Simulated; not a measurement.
# Cu₂SnHgS₄: single run

Input:

```yaml
crystal:
  lattice:
    - [0.0, 5.589288, 0.0]
    - [5.589288, 0.0, 0.0]
    - [2.794644, 2.794644, -5.474362]
  atoms:
    - { symbol: Sn, position: [0.5, 0.5, 0.0] }
    - { symbol: S, position: [0.3973, 0.3973, 0.7236] }
    - { symbol: S, position: [0.6027, 0.1209, 0.2764] }
    - { symbol: S, position: [0.8791, 0.8791, 0.7236] }
    - { symbol: S, position: [0.1209, 0.6027, 0.2764] }
    - { symbol: Cu, position: [0.75, 0.25, 0.5] }
    - { symbol: Cu, position: [0.25, 0.75, 0.5] }
    - { symbol: Hg, position: [0.0, 0.0, 0.0] }
  symmetry: { tolerance: 0.0003 }
kpoints:
  mp_grid: { grid: [4, 4, 4], shift: [0, 0, 0] }
magnetization:
  spin_polarized: false
scf:
  occupations: { method: fermi_dirac }
  max_iter: 50
hamiltonian:
  pseudopotentials: { kind: paw }
  xc: pbe
basis:
  ecutwfc: 420
  ENCUT: 400
output:
  forces: true
  stress: true
  eigenvalues: true
```

The command:

```bash
dft run input.yaml --threads 1 --pin off --max-ram 2560MiB --backend cpu --events-out ev --progress --plain --runs-dir out
```

Origin of the cell: a known structure type with other elements, at an estimated volume, so it need not be a known compound.

Output:

```
Error: YAML parse error: error: line 28 column 3: unknown field `ENCUT`, expected one of ecutwfc, ecutrho_ratio, smooth_cutoff_half_width, xc_grid, low_memory, fft_grid_basis, precision, gaussian, splines
  --> <input>:28:3
   |
26 | basis:
27 |   ecutwfc: 420
28 |   ENCUT: 400
   |   ^ unknown field `ENCUT`, expected one of ecutwfc, ecutrho_ratio, smooth_cutoff_half_width, xc_grid, low_memory, fft_grid_basis, precision, gaussian, splines
29 | output:
30 |   forces: true
   |
```

Q: What went wrong?

A: It holds a keyword of another program: `basis.ENCUT` typed as 400. The input was rejected before any iteration.

Timing: the run behind this (8 atoms in its input) lasted 0.02 s of wall time on one thread (processor not recorded). The program was a development build.
